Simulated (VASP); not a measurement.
Runs of VASP 6.6.1 on Ir. The structure is hexagonal, space group P6/mmm (No. 191). The conventional cell has a = 4.452 Å, b = 4.452 Å, c = 2.755 Å, α = 90.00°, β = 90.00°, γ = 120.00°. Ir (site symmetry 6/mmm) has 14 Ir at 2.75 to 2.92 Å as nearest neighbours. Ir (site symmetry -6m2) is surrounded by 11 Ir at 2.57 to 2.92 Å. This isn't the form of Ir at room conditions, which is fcc.

```tsv
cell	k mesh	gap on the mesh (eV)	pressure (GPa)
P6/mmm, 15.76 Å³/atom	11 × 11 × 15	none	2.1
P6/mmm, 13.87 Å³/atom	9 × 9 × 13	none	51.5
P6/mmm, 16.39 Å³/atom	9 × 9 × 13	none	-7.8
P6/mmm, 15.13 Å³/atom	9 × 9 × 13	none	(a)
```

Alike in all rows: task single point; level BLYP; potentials or basis VASP PAW PBE potentials, release 64 (Ir); no spin polarisation; cutoff (eV) 520; smearing fermi-dirac 0.1 eV.

**Question.** Fill in the values left out.

**Answer.** (a) 14.7.

Caveats: the PAW data sets were made with another functional, which shifts forces and pressure a little; the pressure on the cell as given is tens of GPa (some runs).

A k mesh can miss the band edges, and the runs leave out spin-orbit coupling on Ir.

A gap of «none» marks a metal or a gap under the smearing width.

Time and hardware: 4 timed runs behind this (BLYP single point; inputs of 3 atoms) took 50 s to 1.8 min of wall time each, on one MPI rank of Intel Xeon Platinum 8488C (Sapphire Rapids). Launch command: `mpirun -np 1 vasp_std > vasp.out`. The hosts were shared, so the times are rough.
